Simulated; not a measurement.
Theory: DFT PBE, scalar-relativistic, plane waves, PAW. All cells share a 420 eV cutoff and Γ-centred k meshes spaced at most about 0.3 Å⁻¹ (about 0.25 or finer for metals, 2π included). No spin polarisation.

Temperature and zero-point effects are left out.

Two forms of TiGe₈Mo₃ were relaxed alike.

A.

```
Ti Ge Mo
1.0
     4.36000   -4.40424    0.00000
     4.36000    4.40424    0.00000
     0.00000    0.00000    4.90384
Ti Ge Mo
1 8 3
Direct
  0.00000 0.00000 0.50000
  0.83951 0.83951 0.00000
  0.33903 0.33903 0.50000
  0.66379 0.16289 0.24870
  0.16289 0.66379 0.75130
  0.33621 0.83711 0.24870
  0.83711 0.33621 0.75130
  0.16049 0.16049 0.00000
  0.66097 0.66097 0.50000
  0.50000 0.50000 0.00000
  0.00000 0.50000 0.26717
  0.50000 0.00000 0.73283
```

B.

```
Ti Ge Mo
1.0
     3.33526    0.00000    0.00000
     0.00000    6.69621    0.00000
     0.00000    0.00000    8.36742
Ti Ge Mo
1 8 3
Direct
  0.50000 0.50000 0.50000
  0.00000 0.75233 0.66249
  0.50000 0.00000 0.16229
  0.00000 0.24767 0.66249
  0.50000 0.50000 0.16033
  0.00000 0.75233 0.33751
  0.50000 0.00000 0.83771
  0.00000 0.24767 0.33751
  0.50000 0.50000 0.83967
  0.00000 0.75235 0.00000
  0.50000 0.00000 0.50000
  0.00000 0.24765 0.00000
```

Question: Which would you expect to be lower, and how large is the difference?

Answer: B is lower, by 49 meV/atom. A has space group C222 (No. 21), 15.7 Å³/atom and no gap on its mesh; B has space group Pmmm (No. 47), 15.6 Å³/atom and no gap. A holds Ge–Ge chains (shortest 2.59 Å); in B the shortest Ge–Ge distance is 2.68 Å, near bonding range too. In A, Ti has 4 Ge at 2.63 Å, 6 Ge at 2.82–2.96 Å and 4 Mo at 3.30 Å; Ge on a site of symmetry 2 is surrounded by 2 Ge at 2.59 Å, 2 Mo at 2.68 Å, 3 Ge at 2.80–2.90 Å, 2 Ti at 2.82 Å, 1 Mo at 2.96 Å and 4 Ge at 3.31–3.35 Å; Mo on a site of symmetry 222 has 4 Ge at 2.63 Å, 6 Ge at 2.83–2.96 Å and 4 Mo at 3.36 Å; 3 more sites not described. In B, around Ti lie 10 Ge at 2.74–2.84 Å, 2 Ti at 3.34 Å and 2 Mo at 3.35 Å; around Ge on a site of symmetry m lie 3 Mo at 2.72–2.82 Å, 5 Ge at 2.72–2.80 Å, 2 Ti at 2.74 Å and 4 Ge at 3.32–3.38 Å; around Mo on a site of symmetry m2m lie 10 Ge at 2.72–2.82 Å and 4 Mo at 3.32–3.38 Å; 3 more sites not described. Both come from invented guesses. Shaken at random and relaxed again, A came back. Shaken at random and relaxed again, B came back.

Cells without such a test can be saddle points.
